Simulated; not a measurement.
Is this AlGaO3 structure a true minimum?

It was reached by relaxing an invented guess, and it needn't be the stable form of this composition.

These are results of DFT PBE, scalar-relativistic, plane waves, PAW, not measurements. Settings: cutoff 420 eV, Γ-centred mesh 6×6×6 on the computed 10-atom cell, Gaussian smearing of 0.02 eV; no spin polarisation.

The cell below (10 atoms, space group R3c (No. 161)) is relaxed within its symmetry.

```cif
data_structure
_symmetry_space_group_name_H-M 'P 1'
_symmetry_Int_Tables_number 1
_cell_length_a 5.2800
_cell_length_b 5.2800
_cell_length_c 5.2800
_cell_angle_alpha 55.704
_cell_angle_beta 55.704
_cell_angle_gamma 55.704
_cell_volume 93.71
loop_
_atom_site_label
_atom_site_type_symbol
_atom_site_fract_x
_atom_site_fract_y
_atom_site_fract_z
_atom_site_occupancy
Al1 Al 0.35053 0.35053 0.35053 1
Al2 Al 0.85053 0.85053 0.85053 1
Ga1 Ga 0.14113 0.14113 0.14113 1
Ga2 Ga 0.64113 0.64113 0.64113 1
O1 O 0.23347 0.56651 0.95837 1
O2 O 0.56651 0.95837 0.23347 1
O3 O 0.95837 0.23347 0.56651 1
O4 O 0.73347 0.45837 0.06651 1
O5 O 0.45837 0.06651 0.73347 1
O6 O 0.06651 0.73347 0.45837 1
```

For the test it was strained at random (σ = 1.5 % a component), the atoms were moved at random (σ = 0.05 Å), and all was relaxed again on a coarse 4×4×4 mesh (in the run’s order of axes) with 0.10 eV smearing, with no symmetry imposed.

Q: Does it come back?

A: It returns, within 1 meV/atom of the unmoved cell on that mesh and with the same symmetry when read at 0.1 Å. No instability shows in this cell; modes of other wave vectors, which need another repeat, aren't tested.

Wall-clock times with 10 atoms in the input, where recorded: PBE single point, 4.2 s; PBE cell relaxation (2 runs), 27 s to 1.9 min each. They ran on one thread of Intel Xeon Platinum 8259CL (Skylake/Cascade Lake). Launch command: `dft run input.yaml --threads 1 --pin off --max-ram 2560MiB --backend cpu --events-out ev --progress --plain --runs-dir out`. The times give a sense of scale, and aren't a controlled comparison. The hosts were shared with other jobs. The program was a development build.
